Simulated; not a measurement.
**Ga (bcc type): a single-point run**

Wanted: a converged single-point run for Ga (bcc type), and a check of what comes out.

Program: an electronic-structure code. Level of theory: DFT, PBE, all-electron LAPW, scalar-relativistic. These are calculated values, not measurements.

1 further run of the same task is left out (set aside as unsound or not needed).

### Step 1. The starting structure

It takes space group I4/mmm (No. 139, tetragonal). The conventional cell has a = 3.427 Å, b = 3.427 Å, c = 3.376 Å, α = 90.00°, β = 90.00°, γ = 90.00°. Ga (site symmetry 4/mmm) is surrounded by 14 Ga at 2.95 to 3.43 Å.

Coordinates:

```xyz
1
Lattice="-1.7133 1.7133 1.6880 1.7133 -1.7133 1.6880 1.7133 1.7133 -1.6880" Properties=species:S:1:pos:R:3 pbc="T T T"
Ga    0.0000    0.0000    0.0000
```

### Step 2. Input and run

The input, input.yaml:

```yaml
crystal:
  lattice:
    - [-1.7132971535, 1.7132971535, 1.6879774911]
    - [1.7132971535, -1.7132971535, 1.6879774911]
    - [1.7132971535, 1.7132971535, -1.6879774911]
  atoms:
    - { symbol: Ga, position: [0.0, 0.0, 0.0] }
kpoints:
  mp_grid: { grid: [0, 17, 17] }
scf:
  occupations: { method: fermi_dirac, width: 0.03 }
  max_iter: 80
hamiltonian:
  xc: pbe
  pseudopotentials: { kind: all_electron, lapw: { basis_error: 0.00025 } }
output:
  forces: true
  stress: true
  eigenvalues: true
```

Launch:

```
> dft run input.yaml --threads 1 --pin off --max-ram 2048MiB --backend cpu --events-out ev --progress --plain --runs-dir out
```

The program printed:

```text
Error: invalid value for `kpoints.mp_grid.grid`: each dimension must be in 1..=255
```

Run time: 0.09 s. Hardware: 1 thread of Arm Neoverse V2, shared host.

### Step 3. Reading the log

The program refused the input before any cycle. The line that matters: «invalid value for `kpoints.mp_grid.grid`: each dimension must be in 1..=255»

Look at the input: kpoints.mp_grid.grid is [0, 17, 17]. The k-point mesh is ill-defined.

The cure: set kpoints.mp_grid.grid to [17, 17, 17].

### Step 4. Second try

Besides the cure, the input differs in scf.max_iter.

Changes to input.yaml since step 2:

```diff
@@ -8,6 +8,5 @@
 kpoints:
-  mp_grid: { grid: [0, 17, 17] }
+  mp_grid: { grid: [17, 17, 17] }
 scf:
   occupations: { method: fermi_dirac, width: 0.03 }
-  max_iter: 80
 hamiltonian:
```

Launch:

```
> dft run input.yaml --threads 1 --pin off --max-ram 2048MiB --backend cpu --events-out ev --progress --plain --runs-dir out
```

The main lines of its log:

```text
[...]
Basis set: ecut = 236.36517617046286 eV, 169 PW (Γ), exchange–correlation at level 2
[...]
k-points: 405 of 4913
[...]
SCF iter   1: F=—  HF=-52899.836257 eV  |F-HF|=—  |Δ(HF+E_count)|=         —  Δρ=6.80e-3  dr2=5.67e-3  ethr=2.69e-5  ⟨swp⟩=3.5  Hψ=43251  notcnv=0
preconditioner: auto → Kerker (q_TF=auto, 2.755 Å⁻¹)  [metal: Δε(μ)=0.012 eV  Ē_g=20.809 eV  σ=0.030 eV  W_gap=0.10  n_scr=12 (ndim 8)  ℏωp=30.1 eV  f_vac=0.000  D(μ)=0.57/eV (n_scr^D=0)]
SCF iter   2: F=—  HF=-52899.813083 eV  |F-HF|=—  |Δ(HF+E_count)|=   2.32e-2  Δρ=3.59e-3  dr2=1.88e-3  ethr=2.69e-5  ⟨swp⟩=2.0  Hψ=18919  notcnv=0
[...]
SCF iter   6: F=—  HF=-52899.808135 eV  |F-HF|=—  |Δ(HF+E_count)|=   1.83e-6  Δρ=5.59e-5  dr2=6.56e-7  ethr=1.75e-7  ⟨swp⟩=2.0  Hψ=17217  notcnv=0
SCF iter   7: F=-52899.808135 eV  HF=-52899.808135 eV  |F-HF|=7.04e-9  |Δ(HF+E_count)|=   6.95e-8  Δρ=8.02e-6  dr2=8.89e-9  ethr=3.12e-9  ⟨swp⟩=2.0  Hψ=17217  notcnv=0
[...]
SCF converged after 7 iterations
Free energy (F): -52899.808135 eV
[...]
E sigma→0 (E₀):  -52899.807387 eV
[...]
Fermi energy:    11.068577 eV
[...]
  P = ⅓ Tr σ = -1.2743 GPa (-12.743 kbar)
[...]
```

Run time: 28 s. Hardware: 1 thread of Arm Neoverse V2, shared host.

### Step 5. Outcome

| quantity | value |
| --- | --- |
| first try | refused |
| cause | ill-defined k-mesh |
| second try | converged, 7 SCF cycles |
| total energy | -52899.8081 eV |
| pressure | -1.27 GPa |
| gap on the mesh | none (metal on this mesh) |
| largest force | 0.000 eV/Å |

**Reading.** The second try converges in 7 SCF cycles.
